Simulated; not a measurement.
**Trial structures of Zn2CdSeS2: starts and ends**

Level of theory: DFT PBE, scalar-relativistic, plane waves, PAW. All cells share a 420 eV cutoff and Γ-centred k meshes spaced about 0.3 Å⁻¹ or finer (0.25 for metals, 2π included). No spin polarisation in the final relaxations.

Each guess was relaxed in cell and atoms at zero pressure, within the symmetry of its start. These are static total energies at zero pressure. Coordination counts S or Se atoms around Cd and Zn (for each partner element, those within 1.25 times its shortest distance or 1.15 times the sum of covalent radii, where it is the nearest in units of that sum or under 1.3).

| guess | made from | start group | V start (Å³/atom) | end group | V end (Å³/atom) | coordination at the end | gap on mesh (eV) | E over the lowest end (meV/atom) |
| --- | --- | --- | --- | --- | --- | --- | --- | --- |
| 1 | a cell proposed by chemical analogy | P3m1 | 20.4 | P3m1 | 23.1 | Zn 4, Cd 4 | 0.66 | 42 |
| 2 | a cell proposed by chemical analogy | Imm2 | 20.4 | Imm2 | 23.0 | Zn 4, Cd 4 | 1.11 | 10 |
| 3 | a cell proposed by chemical analogy | Cmc2_1 | 20.4 | Cmc2_1 | 23.0 | Zn 4, Cd 4 | 1.38 | 0 |
| 4 | a cell proposed by chemical analogy | P3m1 | 20.4 | ? | ? | ? | ? | ? |

Guess 4 as it starts:

```cif
data_structure
_symmetry_space_group_name_H-M 'P3m1'
_symmetry_Int_Tables_number 156
_cell_length_a 3.8640
_cell_length_b 3.8640
_cell_length_c 9.4660
_cell_angle_alpha 90.000
_cell_angle_beta 90.000
_cell_angle_gamma 120.000
_cell_volume 122.40
loop_
_atom_site_label
_atom_site_type_symbol
_atom_site_symmetry_multiplicity
_atom_site_Wyckoff_symbol
_atom_site_fract_x
_atom_site_fract_y
_atom_site_fract_z
_atom_site_occupancy
Zn1 Zn 1 b 0.33333 0.66667 0.33330 1
Zn2 Zn 1 c 0.66667 0.33333 0.66670 1
Cd1 Cd 1 a 0.00000 0.00000 0.00000 1
Se1 Se 1 a 0.00000 0.00000 0.25000 1
S1 S 1 c 0.66667 0.33333 0.91670 1
S2 S 1 b 0.33333 0.66667 0.58330 1
```

Problem. Predict the end of this guess and its energy over the lowest end.

Solution. It ends in space group P3m1 (No. 156), with a = 4.023 Å, c = 9.916 Å, 23.2 Å³/atom and a gap of 1.21 eV; its coordination is Zn 4, Cd 4. It lies 16 meV/atom over the lowest end, above guess 2 and below guess 1. Counting S or Se atoms around Cd and Zn, this end and the lowest (guess 3) both have Zn 4, Cd 4.

```
Zn Cd Se S
1.0
     4.02330    0.00000    0.00000
    -2.01165    3.48428    0.00000
     0.00000    0.00000    9.91629
Zn Cd Se S
2 1 1 2
Cartesian
  0.0000 2.3229 3.4742
  2.0117 1.1614 6.5306
  0.0000 0.0000 9.8653
  0.0000 0.0000 2.6121
  2.0117 1.1614 8.8783
  0.0000 2.3229 5.8255
```

Formation energies are uncorrected and refer to the elements' standard structures at the same level.

Problem. Is the lowest end bound against the elements?

Solution. Yes: its formation energy is −0.734 eV/atom. It lies below the elements, which doesn't yet make it stable against other compounds or structures.

Kohn–Sham gaps at this level usually fall short of measured ones. The reference forms of S and Se are held partly by dispersion forces, which this level lacks. Cells relaxed within their symmetry can be saddle points. A lower structure may well exist outside this small set. Some candidate types were left out of the draw beforehand, so a known form may be missing.

Cost: 8 of the runs behind this (PBE cell relaxation; inputs of 6 to 12 atoms) needed 43 s to 9.8 min of wall time each (median 2.9 min), on one thread of Intel Xeon at 2.5 GHz (Skylake/Cascade Lake). Launch command: `dft run input.yaml --threads 1 --pin off --max-ram 2560MiB --backend cpu --events-out ev --progress --plain --runs-dir out`. The hosts were shared, so the times are rough. The program was a development build.
